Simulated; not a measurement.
MgZnO2, ordered on the wurtzite lattice (P3m1) with 4 atoms a cell, relaxed with r2SCAN, was run in a PAW code under altered settings. All numbers are computed, without spin polarisation but where a row says otherwise.

```yaml
crystal:
  lattice:
    - [3.26070, 0.00000, 0.00000]
    - [-1.63035, 2.82385, 0.00000]
    - [0.00000, 0.00000, 5.12914]
  atoms:
    - { symbol: Mg, position: [0.33333, 0.66667, 0.99129] }
    - { symbol: Zn, position: [0.66667, 0.33333, 0.49741] }
    - { symbol: O, position: [0.33333, 0.66667, 0.37801] }
    - { symbol: O, position: [0.66667, 0.33333, 0.88328] }
```

The base run's other keys:
```yaml
kpoints:
  mp_grid: { grid: [6, 6, 2] }
hamiltonian:
  xc: hse06
scf:
  occupations: { method: fixed }
  n_extra_bands: 5
```

It takes 16 iterations with 953 plane waves at 420 eV and 14 k points, and leaves a mean stress of +0.78 GPa. The gap over this mesh is 3.538 eV.

Outcomes, with energy and stress as changes against the base:
```tsv
setting	outcome	ΔF (meV/atom)	Δ mean stress (GPa)	gap on the mesh (eV)	iterations
PBE hybrid, exx coeff -0.2, omega 0.1 1/Å	refused	–	–	–	–
PBE hybrid, exx coeff 1.5, omega 0.5 1/Å	refused	–	–	–	–
scf.mixing.preconditioner: kerker	converged	0.0	0.0	3.538	17
scf.occupations: fermi_dirac 0.001	converged	0.0	0.0	3.538	15
```
A dash marks a value that wasn't obtained or can't be compared. Stress is positive in compression. The base's mesh is coarse for a hybrid, so its own values aren't converged.

- PBE hybrid, exx coeff -0.2, omega 0.1 1/Å. It is rejected at once. Error: invalid value for `hamiltonian.xc.exx.coeff`: must be finite and in (0, 1]; got -0.2
- PBE hybrid, exx coeff 1.5, omega 0.5 1/Å. It is rejected at once. Error: invalid value for `hamiltonian.xc.exx.coeff`: must be finite and in (0, 1]; got 1.5

Within 1 meV an atom, 0.1 GPa and 0.005 eV of the base stay: scf.mixing.preconditioner: kerker; scf.occupations: fermi_dirac 0.001.

The stress of a hybrid is loosely converged in these runs.

The meshes of the hybrids are coarse, so their gaps aren't converged to the digits shown.
